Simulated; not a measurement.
Method: DFT PBE, scalar-relativistic, plane waves, PAW. Settings: cutoff 420 eV, Γ-centred meshes spaced at most about 0.3 Å⁻¹, and about 0.25 Å⁻¹ or finer for metals (2π included), Gaussian smearing. No spin polarisation.

All energies are static (0 K, no zero-point motion).

Compare these two cells of Na2B5, each relaxed at this level.

1. Space group P4/mmm (No. 123), tetragonal, a = 4.635 Å, c = 7.608 Å. Na has 8 B at 2.92 Å, 1 Na at 3.20 Å and 4 B at 3.65 Å; around B on a site of symmetry m2m lie 2 B at 1.54–1.55 Å, 2 B at 2.18 Å and 4 Na at 2.92 Å; B on a site of symmetry 4/mmm has 4 B at 1.54 Å, 4 B at 3.09 Å and 8 Na at 3.65 Å.

2. Space group P-1 (No. 2), triclinic, a = 4.403 Å, b = 4.492 Å, c = 7.810 Å, α = 106.4°, β = 92.8°, γ = 114.3°. Na is surrounded by 2 B at 2.64 Å and 6 B at 3.00–3.16 Å; around B on a site of symmetry 1 lie 4 B at 1.58–1.70 Å and 2 Na at 2.64 Å; B on a site of symmetry -1 is surrounded by 2 B at 1.58 Å, 2 B at 1.85 Å, 2 B at 2.91 Å and 4 Na at 3.00 Å; B on a second site of symmetry 1 is surrounded by 3 B at 1.64–1.70 Å, 1 B at 1.85 Å, 4 B at 2.96–3.09 Å, 4 Na at 3.00–3.16 Å and 1 B at 3.26 Å.

Question: Which is lower in energy, and by how much?

Answer: Cell 2 is lower, by 254 meV/atom. Cell 1 has space group P4/mmm (No. 123), 23.3 Å³/atom and no gap on its mesh; cell 2 has space group P-1 (No. 2), 19.0 Å³/atom and no gap. Counting B atoms around Na (those within 1.25 times the shortest such distance or 1.15 times the sum of covalent radii; a plus sign parts nearer from farther groups), cell 1 has Na 8+4 and cell 2 has Na 2+6. Cell 1 and cell 2 both hold B–B nets. Even the lower one lies +0.25 eV/atom against the reference forms of the elements (uncorrected), so neither is stable at this level. Origin: cell 1, invented; cell 2, invented, then shaken at random and relaxed again. Shaken at random and relaxed again, cell 1 falls into cell 2, 254 meV/atom lower, so it is a saddle point or a shallow minimum.

Weakly bound directions are ill-defined at this level, which has no dispersion term (P4/mmm, P-1), and this can change margins and order among such cells. Cells without such a test can be saddle points.
